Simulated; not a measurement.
Computed with DFT PBE, scalar-relativistic, plane waves, PAW. Settings: cutoff 420 eV, Γ-centred meshes spaced at most about 0.3 Å⁻¹, and about 0.25 Å⁻¹ or finer for metals (2π included), Gaussian smearing. No spin polarisation.

These are static total energies at zero pressure.

Compare these two cells of SnP4, each relaxed at this level.

A. Space group R-3m (No. 166), trigonal, a = 3.291 Å, c = 37.534 Å. Around Sn lie 6 P at 3.28 Å and 6 Sn at 3.29 Å; around P on its first site lie 3 P at 2.27 Å, 3 Sn at 3.28 Å and 6 P at 3.29 Å; P on its second site has 3 P at 2.27 Å.

B. Space group P-3m1 (No. 164), trigonal, a = 3.292 Å, c = 11.922 Å. Sn is surrounded by 6 P at 3.28 Å and 6 Sn at 3.29 Å; around P on its first site lie 3 P at 2.27 Å, 3 Sn at 3.28 Å and 6 P at 3.29 Å; P on its second site is surrounded by 3 P at 2.27 Å.

Question: Which would you expect to be lower, and how large is the difference?

Answer: They are level within the accuracy (under 1 meV/atom apart). A has space group R-3m (No. 166), 23.5 Å³/atom and no gap on its mesh; B has space group P-3m1 (No. 164), 22.4 Å³/atom and no gap. A and B both hold P–P nets. Even the lower one lies +0.06 eV/atom against the reference forms of the elements (uncorrected), so neither is stable at this level. Both come from invented guesses. The lowest form computed isn't among them: it has space group P-1 (No. 2), 21.4 Å³/atom and lies 52 meV/atom below the best shown.

For metals, differences of a few meV/atom aren't resolved. Weakly bound directions are ill-defined at this level, which has no dispersion term (R-3m, P-3m1), and this can change margins and order among such cells. Cells relaxed within their symmetry can be saddle points. Some candidate types were left out of the draw beforehand, so a known form may be missing.
